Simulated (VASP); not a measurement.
# Results of a VASP single-point calculation on KH (rocksalt)

POSCAR

```
K  H
 1.0000000000000000
     0.0000000000000000    2.8291145075731059    2.8291145075731059
     2.8291145075731059   -0.0000000000000000    2.8291145075731059
     2.8291145075731059    2.8291145075731059    0.0000000000000000
 K   H
   1   1
Cartesian
  0.0000000000000000  0.0000000000000000  0.0000000000000000
  2.8291145075731059  2.8291145075731059  2.8291145075731059
```

```
gap between bands v and c : 3.89 eV
least direct gap          : 3.89 eV
```

Band v is the last that the valence electrons fill when counted band by band, and c is the next. Levels in eV from the top of v:

```csv
point,v−1,v,c,c+1
Γ,-12.81,-1.90,8.37,8.37
X,-12.91,-0.42,5.84,5.93
W,-12.93,-0.15,5.79,5.79
K,-12.89,-0.19,5.52,5.82
L,-12.84,0.00,3.89,7.73
```

Q: Which of these levels of theory gave these results?
A. PBE
B. HSE06
C. r²SCAN
D. LDA
E. PBEsol
F. PBE0
G. PBE with spin–orbit coupling

A: C.

The INCAR was:

```
LWAVE = .FALSE.
ISIF = 2
NELM = 120
EDIFF = 1E-7
NBANDS = 12
PREC = Accurate
LASPH = .TRUE.
ENCUT = 520
NSW = 0
LCHARG = .FALSE.
SIGMA = 0.01
LREAL = .FALSE.
ALGO = Normal
METAGGA = R2SCAN
IBRION = -1
ISMEAR = 0
```

The r2SCAN single point behind this (2 atoms in its input) took 69 s of wall time on one MPI rank of Intel Xeon Platinum 8488C. Command: `mpirun -np 1 vasp_std`. The host was shared, so the time is rough.
